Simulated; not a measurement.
Equation of state of chromium, dhcp

Method: DFT, BLYP, plane waves (420 eV) with PAW, scalar-relativistic. The PAW files were generated under PBE, with cores re-solved for the functional.

The cell is scaled uniformly from the relaxed one, with fractional coordinates and shape fixed. Energies are extrapolated to zero smearing, pressures are those at the given smearing. Magnetic state: spin not included.

```tsv
V (Å³/atom)	E − E₀ (meV/atom)	P (GPa)
10.835	144.3	35.82
11.328	58.5	21.31
11.820	12.9	9.54
12.313	0.0	0.00
12.805	13.6	-7.73
13.298	48.6	-13.98
13.790	101.0	-19.02
```

Fit a third-order Birch-Murnaghan equation.

V₀ = 12.29 Å³/atom, B₀ = 216 GPa, B₀′ = 4.2.

Timing: 7 timed runs behind this (BLYP equation of state; inputs of 4 atoms) took 4 to 6.9 s of wall time each (median 5 s), on 2 threads of Arm Neoverse V1. The hosts were shared with other jobs. The program was a development build.
